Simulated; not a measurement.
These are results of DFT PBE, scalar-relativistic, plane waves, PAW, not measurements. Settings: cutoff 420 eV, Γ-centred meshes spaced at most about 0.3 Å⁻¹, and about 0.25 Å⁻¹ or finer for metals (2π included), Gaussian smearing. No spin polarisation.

All energies are static (0 K, no zero-point motion).

Question: Order these relaxed structures of Cd₂Se₃S by energy, lowest first, with the energy over the lowest of them.
A.

Space group P6/mmm (No. 191). a = 5.331 Å, b = 5.331 Å, c = 5.696 Å, α = 90.00°, β = 90.00°, γ = 120.00°
```json
{"atom": "Cd", "site": "2c", "symmetry": "-6m2", "x": "0.3333", "y": "0.6667", "z": "0.0000"}
{"atom": "Se", "site": "3g", "symmetry": "mmm", "x": "0.5000", "y": "0.0000", "z": "0.5000"}
{"atom": "S", "site": "1a", "symmetry": "6/mmm", "x": "0.0000", "y": "0.0000", "z": "0.0000"}
```

B.

Space group R-3m:H (No. 166). a = 6.119 Å, b = 6.119 Å, c = 14.092 Å, α = 90.00°, β = 90.00°, γ = 120.00°
```json
{"atom": "Cd", "site": "6c", "symmetry": "3m", "x": "0.3333", "y": "0.6667", "z": "0.4879"}
{"atom": "Se", "site": "9e", "symmetry": ".2/m", "x": "0.1667", "y": "0.3333", "z": "0.3333"}
{"atom": "S", "site": "3a", "symmetry": "-3m", "x": "0.0000", "y": "0.0000", "z": "0.0000"}
```

C.

Space group P-4m2 (No. 115). a = 3.778 Å, b = 3.778 Å, c = 11.641 Å, α = 90.00°, β = 90.00°, γ = 90.00°
```json
{"atom": "Cd", "site": "2g", "symmetry": "2mm.", "x": "0.0000", "y": "0.5000", "z": "0.5953"}
{"atom": "Se", "site": "1b", "symmetry": "-4m2", "x": "0.5000", "y": "0.5000", "z": "0.0000"}
{"atom": "Se", "site": "2g", "symmetry": "2mm.", "x": "0.0000", "y": "0.5000", "z": "0.3515"}
{"atom": "S", "site": "1a", "symmetry": "-4m2", "x": "0.0000", "y": "0.0000", "z": "0.0000"}
```

Answer: C (0 meV/atom), A (271 meV/atom), B (360 meV/atom). Counting S or Se atoms around Cd (for each partner element, those within 1.25 times its shortest distance or 1.15 times the sum of covalent radii, where it is the nearest in units of that sum or under 1.3; the shortest distance is added where it exceeds 1.18 times the sum of covalent radii): C has Cd 5; A has Cd 9 from 3.1 Å; B has Cd 4. All come from invented guesses.

Weakly bound directions are ill-defined at this level, which has no dispersion term (P-4m2), and this can change margins and order among such cells. Cells relaxed within their symmetry can be saddle points. Some structure types and database cells were kept out of the candidates from the start, so a known form may be missing.
